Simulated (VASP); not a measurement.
Set up this calculation in VASP 6.6.1, as the native input.

- Task: relaxation of the atoms
- Functional: LDA
- Potentials or basis: VASP PAW LDA potentials, release 64 (Cr_pv)
- Cutoff: 520 eV
- k mesh: 8 × 6 × 1
- Occupations: methfessel-paxton, width 0.1 eV
- Spin: no spin polarisation
- Dipole correction: yes
- Further INCAR settings: ALGO = Normal; EDIFF = 1e-07; IBRION = 2; EDIFFG = -0.02; NSW = 90

The structure of Cr lies in POSCAR:

```
Cr
1.0
    3.9672366900      0.0000000000      0.0000000000
    0.0000000000      5.6105200000      0.0000000000
    0.0000000000      0.0000000000     30.2956940500
Cr
16
Direct
    1.0000000000      0.7500000000      0.4038206500
    0.5000000000      0.5000000000      0.4038206500
    1.0000000000      0.2500000000      0.4038206500
    0.5000000000      0.0000000000      0.4038206500
    1.0000000000      0.5000000000      0.4679402200
    0.5000000000      0.2500000000      0.4679402200
    1.0000000000      0.0000000000      0.4679402200
    0.5000000000      0.7500000000      0.4679402200
    1.0000000000      0.2500000000      0.5320597800
    0.5000000000      1.0000000000      0.5320597800
    0.0000000000      0.7500000000      0.5320597800
    0.5000000000      0.5000000000      0.5320597800
    1.0000000000      0.0000000000      0.5961793500
    0.5000000000      0.7500000000      0.5961793500
    0.0000000000      0.5000000000      0.5961793500
    0.5000000000      0.2500000000      0.5961793500
```

The cell was built by a generator and needn't be a form met in nature.

The input as run:

INCAR

```
SYSTEM = Cr
PREC = Accurate ; ENCUT = 520
EDIFF = 1E-7 ; ISMEAR = 1
SIGMA = 0.1 ; LREAL = .False.
LASPH = .True. ; NELM = 120
ALGO = Normal ; ISIF = 2
LWAVE = .False. ; LCHARG = .False.
LDIPOL = .True. ; IDIPOL = 3
DIPOL = 0.5 0.5 0.500 ; GGA = CA
IBRION = 2 ; NSW = 90
EDIFFG = -0.02 ; KPAR = 4
```

KPOINTS

```
regular mesh
0
Gamma
  8 6 1
  0 0 0
```

Potentials or basis: VASP PAW LDA potentials, release 64 (Cr_pv).

Run with:

```sh
$ cat potpaw_LDA.64/Cr_pv/POTCAR > POTCAR
$ mpirun -np 4 vasp_std > vasp.out
```

Results of the run:

```json
{
 "Energy gained by relaxing": "5.9 meV/atom",
 "Ionic steps": "5",
 "Largest force after relaxing": "0.013 eV/Å",
 "Band gap on the k mesh": "none (metal or under the smearing width)"
}
```

Caveat: the run has no spin polarisation.

Run time: 76 min on 4 MPI ranks on Intel(R) Xeon(R) Platinum 8259CL CPU @ 2.50GHz (Skylake/Cascade Lake), on a shared host, peak memory 1.3 GiB a rank.
